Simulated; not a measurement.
MgF₂ as a 2H monolayer was relaxed with 5 functionals in a PAW code, cell and atoms free, the symmetry of the start kept (meshes: PBE 12×12×1, r2SCAN 12×12×1, PBEsol 12×12×1, LDA 12×12×1, HSE06 6×6×1). These are computed values for a spin-unpolarised cell that may be hypothetical; none is a measurement.

The LDA result:
```
CELL_PARAMETERS angstrom
2.89693 0.00000 0.00000
-1.44846 2.50881 0.00000
0.00000 0.00000 28.41647
ATOMIC_POSITIONS crystal
Mg 0.33333 0.66667 0.31672
F 0.66667 0.33333 0.35601
F 0.66667 0.33333 0.27742
```
Two periodic directions, a and b.

In-plane lattice: a = 2.897 Å, b = 2.897 Å, γ = 120.0°; thickness between the outer nuclei 2.23 Å. Around Mg lie 6 F at 2.01 Å; around F lie 3 Mg at 2.01 Å.

Problem. How does the cell change with PBEsol?

Solution. a = 2.949 Å; the area differs by +3.6 % from LDA's. Around Mg lie 6 F at 2.04 Å; around F lie 3 Mg at 2.04 Å.

Problem. How does the cell change with HSE06?

Solution. a = 2.948 Å; the area differs by +3.6 % from LDA's. Mg has 6 F at 2.04 Å; F has 3 Mg at 2.04 Å.

Problem. Held at the r2SCAN cell, what mean stress do LDA and PBE find, and does its sign point to their own minimum?

Solution. Yes. LDA -1.67 N/m, and its relaxed area is -2.7 % from r2SCAN's; PBE +1.96 N/m, and its relaxed area is +3.3 % from r2SCAN's. Compression counts positive, so a positive stress asks for a larger cell.

Time and hardware: 7 timed runs behind this (inputs of 3 atoms) needed 4.1 s to 2 min of wall time each (median 16 s), on 2 threads of AMD EPYC 7R13 (Zen 3), plus one NVIDIA H100 GPU for 5 of the runs. Of these: LDA single point, 4.1 s on 2 threads; HSE06 relaxation, 2 min on one NVIDIA H100 GPU, with 2 threads. Each time covers all that its run computed. The hosts were shared, and the program was a development build.
